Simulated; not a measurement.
**LuH2 (fluorite): exact exchange against the cheap answer (a further series)**

How far do hybrid functionals move LuH2 (fluorite) from its cheap description, and at what price?

Program: an electronic-structure code. Level of theory: DFT at several levels, plane waves, PAW. These are calculated values, not measurements.

### Step 1. The system as given

It takes space group Fm-3m (No. 225, cubic). Conventional cell: a = 5.033 Å, b = 5.033 Å, c = 5.033 Å, α = 90.00°, β = 90.00°, γ = 90.00°. Lu (site symmetry m-3m) has 8 H at 2.18 Å as nearest neighbours. H (site symmetry -43m) is surrounded by 4 Lu at 2.18 Å.

As a file:

```cif
data_structure
_symmetry_space_group_name_H-M 'Fm-3m'
_symmetry_Int_Tables_number 225
_cell_length_a 5.0330
_cell_length_b 5.0330
_cell_length_c 5.0330
_cell_angle_alpha 90.000
_cell_angle_beta 90.000
_cell_angle_gamma 90.000
_cell_volume 127.49
loop_
_atom_site_label
_atom_site_type_symbol
_atom_site_symmetry_multiplicity
_atom_site_Wyckoff_symbol
_atom_site_fract_x
_atom_site_fract_y
_atom_site_fract_z
_atom_site_occupancy
Lu1 Lu 4 a 0.00000 0.00000 0.00000 1
H1 H 8 c 0.25000 0.75000 0.75000 1
```

At PBE, an earlier run found -0.67 GPa for this cell of 10.624 Å³/atom (8×8×8 mesh), metallic.

All runs below keep this geometry.

Levels to run, all on a 6×6×6 mesh: r²SCAN0 form (fraction 0.15); HSE06 form (fraction 0.15); HSE06 form (fraction 0.3). Hardware: 4 threads of Arm Neoverse N1, shared host.

An earlier series ran PBE on this mesh: volume 10.624 Å³/atom, pressure -0.71 GPa, no gap.

### Step 2. r²SCAN0 form (fraction 0.15)

Contents of input.yaml:

```yaml
crystal:
  lattice:
    - [0.0, 2.5165015071, 2.5165015071]
    - [2.5165015071, 0.0, 2.5165015071]
    - [2.5165015071, 2.5165015071, 0.0]
  atoms:
    - { symbol: Lu, position: [0.0, 0.0, 0.0] }
    - { symbol: H, position: [0.25, 0.25, 0.25] }
    - { symbol: H, position: [0.75, 0.75, 0.75] }
basis:
  ecutwfc: 500
  ecutrho_ratio: 4
kpoints:
  mp_grid: { grid: [6, 6, 6] }
hamiltonian:
  xc: { exchange: r2scan, correlation: r2scan, exx: { coeff: 0.15 } }
scf:
  occupations: { method: gaussian, width: 0.05 }
  n_extra_bands: 10
output:
  forces: true
  stress: true
  eigenvalues: true
  populations: true
  hubbard: { sites: [{ species: Lu, l: f }] }
  dos: { projected: true, de: 0.02 }
```

Started as:

```
$ dft run input.yaml --threads 4 --pin off --max-ram 6144MiB --backend cpu --events-out ev --progress --plain --runs-dir out
```

What it wrote:

```text
Warning: output.stress: scf.convergence.dr2_threshold = 1e-7 eV (the SCF's general default) is looser than the 3e-10 eV advised for a printed stress (1e-10 eV for each atom of the cell: 3). What an SCF threshold leaves in a stress goes as its square root, and in the free energy as the threshold itself, and one threshold admits the most on a small cell: of the crystals measured, under no hybrid functional and no lock of the moments, on runs that ended without the residual-converged pass, on stresses that held no estimate of that error, the worst erred by over 100 MPa in a component at 1e-7 eV an atom and by under 5 at 1e-10. Set scf.convergence.dr2_threshold to 3e-10 eV or tighter. The threshold is an SCF's pass mark: one that does not reach it within its budget of iterations ends unconverged, or closes short of it on a stop that the run arms, and scf.convergence.dr2_threshold's page says what that costs each kind of run
Warning: output.stress: scf.exx.energy_threshold = 1e-6 eV is looser than the 3e-8 eV advised for a stress under a hybrid functional (1e-8 eV for each atom of the cell: 3). Every SCF of the exchange loop can meet its threshold on dr2 while the loop round them stops early: no threshold on dr2 bounds what that leaves in the stress. Set scf.exx.energy_threshold to 3e-8 eV or tighter. The threshold is the loop's pass mark: a loop that does not reach it within its budget of cycles ends unconverged, and scf.exx.energy_threshold's page has the law
Warning: RAYON_NUM_THREADS=4 ignored (pool sized by the plan → 4); use --threads N
Lu: projections on atomic orbitals take those of the free atom [Kr 4d10] 4f14 5s2 5p6 5d1 6s2, of charge +0.00 (hamiltonian.pseudopotentials.projection_atoms); the dataset's partial waves leave at most 5.1e-5 of an orbital's norm unspanned inside its sphere
scf.n_extra_bands = 10 over 14 filled bands (N_el = 27.0): the run solves 24 bands
Engine: dft, aarch64-unknown-linux-gnu
Pseudopotentials: kind: paw
Pseudopotential: Lu, paw, valence charge 25, recommended cutoff 500 eV (meta_gga), Lu.paw
Pseudopotential: H, paw, valence charge 1, recommended cutoff 500 eV (meta_gga), H.paw
Functional definition: unnamed
  parameter a_1 = 0.15
  exchange = (1 - a_1)*r2scan_x + a_1*exact_x
  correlation = r2scan_c
Crystal: 3 atoms, lattice volume = 31.873 Å³
Basis set: ecut = 500 eV, 869 PW (Γ), exchange–correlation on 108×108×108 points (64 copies of the dense FFT grid, shifted against one another)
Bands: 24, of which v1, the nominal top of the filled ones, is band 14 counted from 1 (13 counted from 0)
Symmetry: 48 space group operations
Space group: Fm-3m (ITA 225), of the structure as read, at distance tolerance 3.2e-5 Å
k-points: 16 of 216
Non-local potential: Lu, projectors of the file, l = 0: 3, l = 1: 2, l = 2: 2, l = 3: 3
Non-local potential: H, projectors of the file, l = 0: 2, l = 1: 1
PAW form: soft (Blöchl's): semilocal exchange-correlation on the pseudo side does not see the compensation charge
PAW frozen core: Lu, regenerated for the run's functional, and the local potential with it (the file was generated under x = pbe(κ = 0.804, μ = 0.2195149727645171), c = pbe(β = 0.06672455060314922))
PAW one-centre angular grid: Lu, 974 points (default); XC on 160 Gauss nodes
PAW one-centre angular grid: H, 302 points (default); XC on 160 Gauss nodes
Initial density: superposition of atomic densities (neutral atoms: chi_scale 0, normalization atom), corrected by the library's trained network
Initial wavefunctions: pseudopotential atomic-orbital guess
Functional: x = r2scan, c = r2scan; τ floored in thin density (d = 2e-4 eV/Å³), warm-up for x = 0.85 r2scan + 0.15 exact, c = r2scan; τ floored in thin density (d = 2e-4 eV/Å³)
SCF iter   1: F=—  HF=-14777.881773 eV  |F-HF|=—  |Δ(HF+E_count)|=         —  Δρ=1.02e-2  dr2=2.24e-2  dr2_τ=2.34e-2  ethr=1.77e-3  ⟨swp⟩=11.8  Hψ=1828  notcnv=0
preconditioner: auto → none  [insulator: Δε(μ)=0.506 eV  Ē_g=20.597 eV  σ=0.050 eV  W_gap=0.88  n_scr=14 (ndim 8)  ℏωp=32.9 eV  f_vac=0.000  D(μ)=1.29/eV (n_scr^D=14)]
SCF iter   2: F=—  HF=-14777.904075 eV  |F-HF|=—  |Δ(HF+E_count)|=   2.23e-2  Δρ=9.75e-3  dr2=2.04e-2  dr2_τ=3.81e-3  ethr=8.29e-5  ⟨swp⟩=4.4  Hψ=1302  notcnv=0  defer=2
iter 3 solved again at ethr=5.69e-6 eV; its pass at ethr=7.57e-5 eV (dr2=1.54e-3 eV) is discarded
SCF iter   3: F=—  HF=-14777.886238 eV  |F-HF|=—  |Δ(HF+E_count)|=   1.78e-2  Δρ=3.15e-3  dr2=1.53e-3  dr2_τ=7.96e-5  ethr=5.69e-6  ⟨swp⟩=2.1  Hψ=1674  notcnv=0  defer=1
SCF iter   4: F=—  HF=-14777.886489 eV  |F-HF|=—  |Δ(HF+E_count)|=   2.51e-4  Δρ=8.86e-4  dr2=1.87e-4  dr2_τ=3.68e-6  ethr=5.68e-6  ⟨swp⟩=3.0  Hψ=731  notcnv=0
SCF iter   5: F=—  HF=-14777.886498 eV  |F-HF|=—  |Δ(HF+E_count)|=   9.28e-6  Δρ=3.42e-4  dr2=2.42e-5  dr2_τ=7.75e-7  ethr=6.93e-7  ⟨swp⟩=3.0  Hψ=630  notcnv=0
SCF iter   6: F=—  HF=-14777.886499 eV  |F-HF|=—  |Δ(HF+E_count)|=   4.77e-7  Δρ=1.17e-4  dr2=3.40e-6  dr2_τ=1.21e-7  ethr=8.98e-8  ⟨swp⟩=3.9  Hψ=721  notcnv=0
SCF iter   7: F=—  HF=-14777.886500 eV  |F-HF|=—  |Δ(HF+E_count)|=   6.18e-7  Δρ=1.85e-5  dr2=7.66e-8  dr2_τ=9.06e-9  ethr=1.26e-8  ⟨swp⟩=3.9  Hψ=706  notcnv=0
SCF iter   8: F=—  HF=-14777.886500 eV  |F-HF|=—  |Δ(HF+E_count)|=   4.27e-8  Δρ=2.11e-6  dr2=5.24e-10  dr2_τ=1.06e-9  ethr=2.84e-10  ⟨swp⟩=4.0  Hψ=852  notcnv=0
SCF iter   9: F=-14777.886500 eV  HF=-14777.886500 eV  |F-HF|=2.00e-11  |Δ(HF+E_count)|=  7.69e-10  Δρ=2.49e-7  dr2=4.49e-12  dr2_τ=2.61e-12  ethr=1.94e-12  ⟨swp⟩=4.8  Hψ=822  notcnv=0
SCF 1 converged in 9 iterations: F = -14777.886500 eV  dr2 = 4.49e-12
Initial density: handed on by an earlier stage of this run
Initial wavefunctions: those handed on with the density
Functional: x = 0.85 r2scan + 0.15 exact, c = r2scan; τ floored in thin density (d = 2e-4 eV/Å³)
Frozen-core exchange: fock
[... 2 lines left out ...]
eigensolver tolerance schedule calibrated: the retry pair's looser diagonalisation under-reported the residual by θ = 0.65 (0.16/decade); ethr = c·dr2/N_el runs at the constant in force after the calibration composes with the one it found (an armed cap, an earlier calibration), c = 3.8e-2
preconditioner: auto → none  [insulator: Δε(μ)=0.818 eV  Ē_g=22.669 eV  σ=0.050 eV  W_gap=0.88  n_scr=14 (ndim 8)  ℏωp=32.9 eV  f_vac=0.000  D(μ)=1.29/eV (n_scr^D=14)]
SCF iter   2: F=—  HF=-14775.077873 eV  |F-HF|=—  |Δ(HF+E_count)|=   1.31e-2  Δρ=5.11e-3  dr2=6.87e-3  dr2_τ=1.68e-3  ethr=9.59e-6  ⟨swp⟩=4.0  Hψ=1164  notcnv=0
SCF iter   3: F=—  HF=-14775.070279 eV  |F-HF|=—  |Δ(HF+E_count)|=   7.59e-3  Δρ=1.01e-3  dr2=2.66e-4  dr2_τ=2.13e-5  ethr=9.45e-6  ⟨swp⟩=4.0  Hψ=1092  notcnv=0
SCF iter   4: F=—  HF=-14775.070220 eV  |F-HF|=—  |Δ(HF+E_count)|=   5.91e-5  Δρ=1.80e-4  dr2=1.40e-4  dr2_τ=1.11e-6  ethr=1.70e-7  ⟨swp⟩=3.0  Hψ=816  notcnv=0
SCF iter   5: F=—  HF=-14775.072348 eV  |F-HF|=—  |Δ(HF+E_count)|=   2.13e-3  Δρ=3.37e-4  dr2=1.95e-5  dr2_τ=4.99e-6  ethr=3.47e-9  ⟨swp⟩=5.1  Hψ=1356  notcnv=0
SCF iter   6: F=-14775.072299 eV  HF=-14775.072299 eV  |F-HF|=2.57e-8  |Δ(HF+E_count)|=   4.81e-5  Δρ=2.81e-5  dr2=1.15e-6  dr2_τ=1.83e-8  ethr=3.47e-9  ⟨swp⟩=4.0  Hψ=1128  notcnv=0
SCF 2 stopped early in 6 iterations: F = -14775.072299 eV  dr2 = 1.15e-6
hybrid outer 1: dexx = +2.136e-3 eV, tail = 2.15e-5 eV
Frozen-core exchange: fock
SCF iter   1: F=—  HF=-14775.072102 eV  |F-HF|=—  |Δ(HF+E_count)|=         —  Δρ=3.20e-5  dr2=2.91e-6  dr2_τ=3.22e-8  ethr=3.98e-7  ⟨swp⟩=2.8  Hψ=782  notcnv=0
preconditioner: auto → none  [insulator: Δε(μ)=0.819 eV  Ē_g=22.418 eV  σ=0.050 eV  W_gap=0.88  n_scr=14 (ndim 8)  ℏωp=32.9 eV  f_vac=0.000  D(μ)=1.29/eV (n_scr^D=14)]
SCF iter   2: F=—  HF=-14775.072102 eV  |F-HF|=—  |Δ(HF+E_count)|=   4.53e-7  Δρ=7.78e-6  dr2=2.76e-6  dr2_τ=9.35e-9  ethr=6.51e-10  ⟨swp⟩=5.0  Hψ=1020  notcnv=0
SCF iter   3: F=—  HF=-14775.072223 eV  |F-HF|=—  |Δ(HF+E_count)|=   1.20e-4  Δρ=2.32e-5  dr2=1.57e-7  dr2_τ=3.37e-9  ethr=3.45e-11  ⟨swp⟩=5.1  Hψ=1306  notcnv=0
SCF iter   4: F=—  HF=-14775.072223 eV  |F-HF|=—  |Δ(HF+E_count)|=   6.69e-8  Δρ=5.99e-6  dr2=7.49e-9  dr2_τ=3.99e-9  ethr=3.45e-11  ⟨swp⟩=4.0  Hψ=911  notcnv=0
SCF iter   5: F=-14775.072223 eV  HF=-14775.072223 eV  |F-HF|=5.46e-11  |Δ(HF+E_count)|=  7.91e-10  Δρ=1.44e-6  dr2=5.74e-9  dr2_τ=1.28e-10  ethr=7.02e-12  ⟨swp⟩=3.0  Hψ=707  notcnv=0
SCF 3 converged in 5 iterations: F = -14775.072223 eV  dr2 = 5.74e-9
  Residual-converged pass: ⟨swp⟩=2.1  Hψ=595  notcnv=0  max |occ|·‖R‖ = 2.0e-6 eV (tolerance 2.4e-6 eV)  dr2=5.74e-9  dr2_τ=1.24e-10  dr2_onsite=1.14e-10  max |Δocc| = 4.8e-32
hybrid outer 2: dexx = +3.879e-8 eV, tail = 2.26e-8 eV, Δε = 2.33e-3 eV (about 1.69e-4 eV left of the loop's levels)
hybrid SCF converged: 2 outer / 11 inner (+9 warm-up), last move |dexx| = 3.88e-8 eV, tail = 2.26e-8 eV
Stability not checked: this state was not tested for a lower state beside it, because the functional holds exact exchange (a hybrid, or Hartree-Fock), whose exchange loop this test does not read (fock_operator; see scf.lower_state_search)
Free energy (F): -14775.072223 eV
Frozen-core exchange: fock
Harris-Foulkes:  -14775.072223 eV  (|F-HF|=5.46e-11)
Internal energy: -14775.070605 eV  (E = F + TS)
E sigma→0 (E₀):  -14775.071414 eV
Entropy (-TS):   -0.001617 eV (-0.539 meV/atom)
Fermi energy:    13.784726 eV
--- Per-component energies (eV) ---
  E_band       = -60.507425
  E_kinetic    = 446.672660
  E_local      = -6801.775375  (includes V_loc(G=0)·N_el)
  E_nonlocal   = 566.234581
  E_hartree    = 2852.545965
  E_xc         = -201.703852
  E_vxc        = -272.361424  (∫ρ·V_xc dr)
  E_exx        = -72.812196  (= α·E_x^exact, valence–valence)
  E_paw        = -7335.674646  (= ΣΔE_a)
  E_vpaw       = 427.757116  (= ΣTr[D̂ρ^β])
  E_aug_tail   = -0.000893  (compensation charges beyond the density's cutoff)
  E_vtau       = 13.498295  (kinetic-family band-sum trace: ∫τ·v_τ [+ j·A + Jᵃ·Aᵃ] dr)
  E_ewald      = -4230.170966
  E_core_change = 1.614115  (= ΣΔE_core)
  E_smearing   = -0.001617  (= −TS)
  E_closure    = 0.000001  (closes the sum)
  Σ components = -14775.072223   (vs F -14775.072223, Δ=0.00e0)
--- Forces (eV/Å), atoms counted from 1 ---
  atom   1  Lu     0.00000000    -0.00000000    -0.00000000
  atom   2  H     -0.00000000    -0.00000000     0.00000000
  atom   3  H     -0.00000000     0.00000000     0.00000000
  max |Σ_I F_I| component: 9.94e-20 eV/Å
--- Stress (GPa, compression-positive) ---
       -1.687729      -0.000000      -0.000000
       -0.000000      -1.687729      -0.000000
        0.000000       0.000000      -1.687729
  P = ⅓ Tr σ = -1.6877 GPa (-16.877 kbar)
--- Band table (eV; the first three rows and the last of 16) ---
  k-point 0: bands = ["-46.4563", "-15.6408", "-15.6408", "-15.6408", "2.5657", "5.9652", "6.2315", "6.2315", "6.2315", "6.3042", "6.3042", "6.3042", "11.9226", "15.4373", "15.4373", "15.4373", "18.5255", "18.5255", "24.1911", "26.7506", "26.7506", "26.7506", "35.2341", "35.2341"]
  k-point 1: bands = ["-46.4499", "-15.7667", "-15.6546", "-15.6546", "3.2328", "5.9820", "6.2303", "6.2413", "6.2413", "6.2868", "6.2868", "6.3048", "10.1917", "15.7508", "15.7508", "17.7773", "18.1853", "18.1853", "22.3954", "27.4663", "28.2672", "28.2672", "32.0506", "32.1505"]
  k-point 2: bands = ["-46.4372", "-16.0088", "-15.6824", "-15.6824", "4.7194", "6.0265", "6.2446", "6.2446", "6.2461", "6.2728", "6.2728", "6.3061", "8.5580", "15.7387", "15.7387", "18.8730", "18.8730", "18.9734", "23.0530", "23.5362", "27.9655", "27.9655", "31.6734", "31.6734"]
  k-point 15: bands = ["-46.4224", "-16.0342", "-15.8737", "-15.7977", "6.1273", "6.1999", "6.2410", "6.2413", "6.2457", "6.2590", "6.2678", "7.2109", "7.7597", "11.4227", "16.6392", "20.3751", "20.5901", "20.8013", "21.0577", "24.7134", "25.9990", "28.5036", "29.9994", "34.3064"]
--- Löwdin populations: 3 sites ---
  site symbol       q [e]
     0     Lu     24.5826
     1      H      1.1928
     2      H      1.1928
  spilling = 0.001175 (of n_electrons = 27.000000)
--- Occupation matrices: 1 shell (Löwdin-built; ε = 2.00e-2, provisional) ---
  Lu0 f_4F: site group Oh (m-3m)
  Lu0 f_4F -      Tr n = 6.9968  λ = 0.999 1.000 1.000 1.000 1.000 1.000 1.000  [7× z3 0.14 (T1u 0.43) T1u(0.43)]
  Tr n, λ and their labels are of the run-group-symmetrised matrices; stabiliser: 96 of 96 elements of G0×{1,Θ} (closed), max defect 5.5e-15 at τ = 4.2e-3
```

Wall time 22 s (4 threads of Arm Neoverse N1, shared host); peak memory 1.2 GiB.

In short: volume 10.624 Å³/atom, pressure -1.69 GPa, a metal on this mesh.

Counts of states by energy window, in eV from the Fermi level:

| from | to | total | Lu 5d | H 1s |
| --- | --- | --- | --- | --- |
| -7 | -6 | 1.27 | 0.41 | 0.61 |
| -6 | -5 | 1.14 | 0.36 | 0.65 |
| -5 | -4 | 0.19 | 0.07 | 0.10 |
| -4 | -3 | 0.06 | 0.02 | 0.04 |
| -3 | -2 | 0.16 | 0.14 | 0.01 |
| -2 | -1 | 0.52 | 0.48 | 0.01 |
| -1 | 0 | 0.46 | 0.43 | 0.01 |
| 0 | 1 | 0.45 | 0.41 | 0.01 |
| 1 | 2 | 0.42 | 0.40 | 0.00 |
| 2 | 3 | 1.39 | 1.27 | 0.02 |
| 3 | 4 | 0.92 | 0.77 | 0.04 |
| 4 | 5 | 1.22 | 0.89 | 0.05 |
| 5 | 6 | 1.22 | 0.85 | 0.08 |

Below -7 eV the file holds 15.2 more states, down to its end at -10 eV.

The projection uses the shells of the potentials' files: it has no valence p orbitals on Lu, so such weight is missing from the shares.

(Part 1 of 3 ends here.)
